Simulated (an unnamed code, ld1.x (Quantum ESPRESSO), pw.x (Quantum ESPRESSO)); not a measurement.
## What a changed setting does to a pw.x run (fcc H)

Potential: PAW, ld1.x (Quantum ESPRESSO) 7.5, PBEsol; core none, reference 1s1; waves: 1s (bound): rcut 1.32, rcutus 1.40 bohr; 1s channel at 0.85 Ry: rcut 1.32, rcutus 1.40 bohr; 2p channel at 0.05 Ry: rcut 1.15, rcutus 1.45 bohr; 2p channel at 1.8 Ry: rcut 1.15, rcutus 1.45 bohr; local part: all-electron potential smoothed inside 1.45 bohr (lloc = -2); core correction: none; augmentation: PSQ, inside the norm-conserving radii.

The reference run (k-mesh 18³, cutoffs 40/320 Ry, Fermi–Dirac 0.01 Ry, mixing_beta 0.4, conv_thr 1e-9, no spin) gives 1.02 GPa at 2.917 Å³/atom, where all-electron LAPW gives -0.10 GPa. This run, with its own iteration cap, changes electron_maxstep to 6, a wrong or extreme entry chosen on purpose.

```
&control
  calculation='scf', prefix='x', pseudo_dir='./', outdir='./tmp', tstress=.true., disk_io='none'
/
&system
  ibrav=0, nat=1, ntyp=1, ecutwfc=40, ecutrho=320, nbnd=7,
  occupations='smearing', smearing='fd', degauss=0.01
/
&electrons
  conv_thr=1e-09, mixing_beta=0.4, electron_maxstep=6
/
ATOMIC_SPECIES
H 1.0 H.UPF
CELL_PARAMETERS angstrom
  0.00000000 1.13405855 1.13405855
  1.13405855 0.00000000 1.13405855
  1.13405855 1.13405855 0.00000000
ATOMIC_POSITIONS crystal
H 0.0000 0.0000 0.0000
K_POINTS automatic
18 18 18 0 0 0
```

```bash
pw.x < H.scf.in > H.scf.out
```

Problem. How does the run end?

Solution. It converges in 5 iterations; the free energy moves by +0.0 meV/atom and the pressure by +0.00 GPa. The result is that of the reference run.

```
Message from routine setup:
     using ibrav=0 with symmetry is DISCOURAGED, use correct ibrav instead
     lattice parameter (alat)  =       3.0307  a.u.
     unit-cell volume          =      19.6849 (a.u.)^3
     number of electrons       =         1.00
     number of Kohn-Sham states=            7
     kinetic-energy cutoff     =      40.0000  Ry
     charge density cutoff     =     320.0000  Ry
     scf convergence threshold =      1.0E-09
     Exchange-correlation= SLA  PW   PSX  PSC
     number of k points=   195  Fermi-Dirac smearing, width (Ry)=  0.0100
     iteration #  1     ecut=    40.00 Ry     beta= 0.40
     total energy              =      -1.07105724 Ry
     estimated scf accuracy    <       0.00001145 Ry
     iteration #  2     ecut=    40.00 Ry     beta= 0.40
     total energy              =      -1.07108930 Ry
     estimated scf accuracy    <       0.00000416 Ry
     iteration #  3     ecut=    40.00 Ry     beta= 0.40
     total energy              =      -1.07109087 Ry
     estimated scf accuracy    <          5.5E-09 Ry
     iteration #  4     ecut=    40.00 Ry     beta= 0.40
     total energy              =      -1.07109089 Ry
     estimated scf accuracy    <          2.2E-09 Ry
     iteration #  5     ecut=    40.00 Ry     beta= 0.40
     the Fermi energy is     4.0494 ev
!    total energy              =      -1.07109089 Ry
     estimated scf accuracy    <          2.1E-12 Ry
     smearing contrib. (-TS)   =      -0.00044629 Ry
     convergence has been achieved in   5 iterations
          total   stress  (Ry/bohr**3)                   (kbar)     P=       10.19
     Message from routine punch:
     Nothing written, as per user request (disk_io='none')
```

The run took about 1.9 s on one core of a shared host (Neoverse-V1, 32 threads, 247 GiB, load 27).
